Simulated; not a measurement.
The calculation used DFT PBE, scalar-relativistic, plane waves, PAW. Several structures of Na4AlO were relaxed, and the powder pattern of one of them was computed from 10° to 70° in 2θ (λ = 1.5406 Å; lines under 1 % are left out).

Cu Kα1 powder pattern (kinematic, no thermal factors).
| 2θ (°) | relative intensity |
| --- | --- |
| 13.47 | 41 |
| 19.09 | 73 |
| 29.44 | 19 |
| 30.40 | 47 |
| 32.51 | 36 |
| 33.88 | 100 |
| 35.33 | 36 |
| 38.74 | 14 |
| 40.46 | 96 |
| 41.20 | 9 |
| 42.84 | 9 |
| 43.53 | 21 |
| 46.16 | 67 |
| 49.40 | 9 |
| 50.03 | 3 |
| 51.44 | 1 |
| 52.40 | 20 |
| 53.43 | 12 |
| 55.12 | 22 |
| 55.95 | 3 |
| 57.83 | 2 |
| 59.12 | 16 |
| 59.67 | 2 |
| 61.10 | 14 |
| 63.26 | 20 |
| 64.26 | 21 |
| 64.48 | 4 |
| 64.64 | 4 |
| 66.22 | 11 |
| 67.93 | 6 |
| 69.40 | 7 |
| 69.77 | 9 |

Task: Which structure gives it?
A.

```
Na Al O
1.0
     5.75701    0.00000    0.00000
     0.00000    3.37181    0.00000
    -0.74110    0.00000    7.41029
Na Al O
4 1 1
Direct
  0.73919 0.00000 0.59940
  0.26081 0.00000 0.40060
  0.62735 0.50000 0.21777
  0.37265 0.50000 0.78223
  0.00000 0.00000 0.00000
  0.50000 0.50000 0.50000
```

B.

```
Na Al O
1.0
     6.56857    0.00000    0.00000
     0.00000    6.56857    0.00000
     0.00000    0.00000    6.06225
Na Al O
8 2 2
Direct
  0.75764 0.37212 0.00000
  0.24236 0.62788 0.00000
  0.37212 0.24236 0.00000
  0.24236 0.37212 0.50000
  0.75764 0.62788 0.50000
  0.62788 0.75764 0.00000
  0.62788 0.24236 0.50000
  0.37212 0.75764 0.50000
  0.00000 0.00000 0.75000
  0.00000 0.00000 0.25000
  0.50000 0.50000 0.75000
  0.50000 0.50000 0.25000
```

C.

```
Na Al O
1.0
     6.14250    0.00000    0.00000
     0.00000    6.14250    0.00000
     0.00000    0.00000    7.70843
Na Al O
8 2 2
Direct
  0.50000 0.50000 0.29830
  0.50000 0.50000 0.70169
  0.00000 0.00000 0.70169
  0.00000 0.00000 0.29830
  0.80809 0.30809 0.00000
  0.19191 0.69191 0.00000
  0.30809 0.19191 0.00000
  0.69191 0.80809 0.00000
  0.00000 0.50000 0.50000
  0.50000 0.00000 0.50000
  0.50000 0.50000 0.00000
  0.00000 0.00000 0.00000
```

Result: B. Its strongest line, at 2θ = 33.88°, has d = λ/(2 sin θ) = 2.644 Å and is the (2 1 1) reflection of the conventional P4/mcc cell with a = 6.569 Å, c = 6.062 Å. The others have their strongest lines at 44.1° (A); 31.3° (C).

The cells needn't be stable.
